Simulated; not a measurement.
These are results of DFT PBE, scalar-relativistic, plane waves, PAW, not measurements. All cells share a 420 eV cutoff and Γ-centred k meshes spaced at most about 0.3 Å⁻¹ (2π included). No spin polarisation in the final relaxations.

Temperature and zero-point effects are left out.

Compare these two cells of BeH2, each relaxed at this level.

1.

```xyz
9
Lattice="4.3769 0.0000 0.0000 -2.1884 3.7905 0.0000 0.0000 0.0000 4.7185" Properties=species:S:1:pos:R:3 pbc="T T T"
Be   -1.0942    1.8952    1.5728
Be    1.0942    1.8952    3.1457
Be    2.1884    0.0000    0.0000
H     2.1884    2.3331    2.3593
H     0.0000    1.4573    2.3593
H     3.1148    0.7287    0.7864
H    -0.9263    3.0618    0.7864
H     1.2621    0.7287    3.9321
H     0.9263    3.0618    3.9321
```

2.

```xyz
18
Lattice="3.7220 -4.4482 0.0000 3.7220 4.4482 0.0000 -0.2430 0.0000 4.9907" Properties=species:S:1:pos:R:3 pbc="T T T"
Be    1.9355    1.2588    1.4799
Be    1.9355   -1.2588    1.4799
Be    5.2654   -1.2588    3.5109
Be    5.2654    1.2588    3.5109
Be    3.7220    2.2354    0.0000
Be    3.7220   -2.2354    0.0000
H     1.8263    0.0000    2.1784
H     1.7395    2.2241    2.4954
H     3.2892    1.3602    1.0353
H     4.7033   -3.1789    0.4243
H     1.7395   -2.2241    2.4954
H     4.7033    3.1789    0.4243
H     3.2892   -1.3602    1.0353
H     5.3747    0.0000    2.8123
H     2.4977    3.1789    4.5664
H     3.9117   -1.3602    3.9554
H     3.9117    1.3602    3.9554
H     2.4977   -3.1789    4.5664
```

Question: Which would you expect to be lower, and how large is the difference?

Answer: Cell 2 is lower, by 11 meV/atom. Cell 1 has space group P6_422 (No. 181), 8.7 Å³/atom and a gap of 6.00 eV on its mesh; cell 2 has space group C2/m (No. 12), 9.2 Å³/atom and a gap of 5.29 eV. The lower one is the more open, so pressure narrows the difference. In cell 1, around Be lie 4 H at 1.42 Å; around H lie 2 Be at 1.42 Å. In cell 2, around Be on a site of symmetry 1 lie 4 H at 1.41–1.44 Å; around Be on a site of symmetry 2 lie 4 H at 1.42–1.43 Å; H on a site of symmetry m is surrounded by 2 Be at 1.44 Å; 3 more sites not described. Both come from invented guesses. The part of the Crystallography Open Database at hand lists BeH2 in space group No. 72, which no cell shown has.

Kohn–Sham gaps at this level usually fall short of measured ones. With hydrogen, zero-point motion can shift such differences by 10 meV/atom or more. Cells relaxed within their symmetry can be saddle points; a later kick test found a lower structure for BeH2 P6_422.

Of two of the runs behind this (PBE cell relaxation; inputs of 9 to 18 atoms), the shorter took 7 s of wall time and the longer 20 s, on one thread of Intel Xeon 6975P-C (Granite Rapids) or Intel Xeon Platinum 8488C (Sapphire Rapids). Launch command: `dft run input.yaml --threads 1 --pin off --max-ram 2560MiB --backend cpu --events-out ev --progress --plain --runs-dir out`. The hosts were shared, and the program was a development build.
